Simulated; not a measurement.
All numbers below come from DFT PBE, scalar-relativistic, plane waves, PAW. All cells share a 420 eV cutoff and Γ-centred k meshes spaced about 0.3 Å⁻¹ or finer (0.25 for metals, 2π included). No spin polarisation.

These are static total energies at zero pressure.

Two forms of Zr₃TiB₄ were relaxed alike.

1.

```yaml
crystal:
  lattice:
    - [3.16265, 0.00000, 0.00000]
    - [-1.58133, 2.73894, 0.00000]
    - [0.00000, 0.00000, 12.06045]
  atoms:
    - { symbol: Zr, position: [0.66667, 0.33333, 0.00000] }
    - { symbol: Zr, position: [0.66667, 0.33333, 0.70722] }
    - { symbol: Zr, position: [0.66667, 0.33333, 0.29278] }
    - { symbol: Ti, position: [0.00000, 0.00000, 0.50000] }
    - { symbol: B, position: [0.00000, 0.00000, 0.85213] }
    - { symbol: B, position: [0.33333, 0.66667, 0.85187] }
    - { symbol: B, position: [0.00000, 0.00000, 0.14787] }
    - { symbol: B, position: [0.33333, 0.66667, 0.14813] }
```

2.

```yaml
crystal:
  lattice:
    - [4.95834, 0.00000, 0.00000]
    - [0.00000, 3.20366, 0.00000]
    - [-0.12416, 0.00000, 6.49187]
  atoms:
    - { symbol: Zr, position: [0.87634, 0.50000, 0.17075] }
    - { symbol: Zr, position: [0.63150, 0.50000, 0.68162] }
    - { symbol: Zr, position: [0.37567, 0.00000, 0.32496] }
    - { symbol: Ti, position: [0.13526, 0.00000, 0.81627] }
    - { symbol: B, position: [0.57029, 0.00000, 0.97121] }
    - { symbol: B, position: [0.39700, 0.50000, 0.02265] }
    - { symbol: B, position: [0.09583, 0.50000, 0.53505] }
    - { symbol: B, position: [0.91811, 0.00000, 0.47749] }
```

Question: Which would you expect to be lower, and how large is the difference?

Answer: Cell 1 is lower, by 22 meV/atom. Cell 1 has space group P-6m2 (No. 187), 13.1 Å³/atom and no gap on its mesh; cell 2 has space group Pm (No. 6), 12.9 Å³/atom and no gap. Counting B atoms around Ti and Zr (those within 1.25 times the shortest such distance or 1.15 times the sum of covalent radii, 1.27 where that leaves under three; a plus sign parts nearer from farther groups; the shortest distance is added where it exceeds 1.18 times the sum of covalent radii; a slash parts the counts of unlike sites), cell 1 has Zr 6/12, Ti 8+12 from 4.2 Å and cell 2 has Zr 6+1/7, Ti 6. Cell 1 holds B–B nets (shortest 1.83 Å); cell 2 holds B–B chains (shortest 1.85 Å). In cell 1, around Zr on a site of symmetry -6m2 lie 12 B at 2.55 Å and 6 Zr at 3.16 Å; around Ti lie 6 Zr at 3.10 Å and 6 Ti at 3.16 Å; B on its first site is surrounded by 3 B at 1.83 Å and 6 Zr at 2.53–2.55 Å; 2 more sites not described. In cell 2, Zr on its first site has 6 B at 2.54–2.58 Å, 1 B at 2.77 Å, 7 Zr at 3.10–3.38 Å and 2 Ti at 3.10 Å; Ti has 6 B at 2.36–2.45 Å, 1 B at 2.99 Å, 6 Zr at 3.08–3.10 Å, 2 Ti at 3.20 Å and 2 Zr at 3.43–3.49 Å; B on its first site has 2 B at 1.85 Å, 1 Ti at 2.36 Å and 5 Zr at 2.49–2.54 Å; 5 more sites not described. Both come from trial cells of a structure search, whose lowest cell (P-6m2, 13.0 Å³/atom) lies 21 meV/atom below the lower of the two.

For metals, differences of a few meV/atom aren't resolved. Trial moments fell under 0.15 μB along the way in P-6m2 and Pm; another start might hold them. With atoms moved at random, cell 1 and cell 2 came back. Some types were kept out of the candidates beforehand, so the set may lack a known form.

Wall times with 8 atoms in the input, where recorded: PBE single point (2 runs), 17 to 49 s each; PBE cell relaxation (3 runs), 56 s to 3.3 min each. They ran on one thread of Intel Xeon Platinum 8488C (Sapphire Rapids). Launch command: `dft run input.yaml --threads 1 --pin off --max-ram 2560MiB --backend cpu --events-out ev --progress --plain --runs-dir out`. The times give a sense of scale, and aren't a controlled comparison. The hosts were shared, and the program was a development build.
